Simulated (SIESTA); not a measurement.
# AgAu3 under changes of volume

One of the cells (22.411 Å³/atom); the others are scaled copies at fixed shape and fractional positions:

```
CELL_PARAMETERS angstrom
4.45889 0.00000 0.00000
0.00000 4.45889 0.00000
0.00000 0.00000 4.50880
ATOMIC_POSITIONS crystal
Ag 0.00728 0.00225 0.50235
Au 0.49001 0.49221 0.22697
Au 0.50923 0.50520 0.78020
Au 0.99082 0.00877 0.98059
```

The cell was built by a generator and needn't be a form met in nature.

- Program: SIESTA 5.4.2
- Functional: PBEGcGxLO
- Potentials or basis: PseudoDojo 0.4 standard (PBE files, fully relativistic)
- Basis: TZ (energy shift 0.01 Ry)
- Grid cutoff: 800 Ry
- Energy shift: 0.01 Ry
- k mesh: 4 × 4 × 4
- Occupations: fermi-dirac, width 0.05 eV
- Spin: non-collinear spin, ferromagnetic start, spin-orbit coupling
- Starting moments: [[0.289, 0.289, 0.289], [0.0, 0.0, 0.0], [0.0, 0.0, 0.0], [0.0, 0.0, 0.0]] μB

```tsv
volume (Å³/atom)	energy over the lowest point (meV/atom)	pressure (GPa)	largest force (eV/Å)
21.066	534.03	44.9	26.383
21.514	415.77	39.8	24.916
21.963	310.82	35.3	23.540
22.411	217.87	31.2	22.234
22.859	?	?	?
23.307	63.60	24.2	19.891
23.755	0.00	21.3	18.860
```

**Question.** What does the run at 22.859 Å³/atom give?

**Answer.** Energy over the lowest point 135.85 meV/atom; pressure 27.5 GPa; largest force 21.008 eV/Å.

Worked out: A Birch-Murnaghan fit of order 3 (a polynomial in V^(-2/3)) to the other rows has no minimum within the range. It gives 135.90 meV/atom at 22.859 Å³/atom, against the run's 135.85, and -dE/dV = 27.5 GPa, against 27.5.

Energies are extrapolated to zero smearing.

Caveats: the basis has no polarisation orbitals; semicore shells carry a single zeta, which can move pressures by several GPa and volumes by a few percent; the potentials were made for another functional, which shifts forces and pressure; the basis of atomic orbitals isn't converged, which shifts pressures, moduli and gaps; the real-space grid breaks translation symmetry, so forces needn't sum to zero (some runs).

Cost: 7 timed runs behind this (PBEGcGxLO single point with spin-orbit coupling; inputs of 4 atoms) needed 88 s to 1.9 min of wall time each (median 1.8 min), on one thread of AMD EPYC 7B13 (Zen 3). Launch command of the longest: `siesta < AgAu3.fdf > AgAu3.out 2>&1`. The hosts were shared with other jobs.
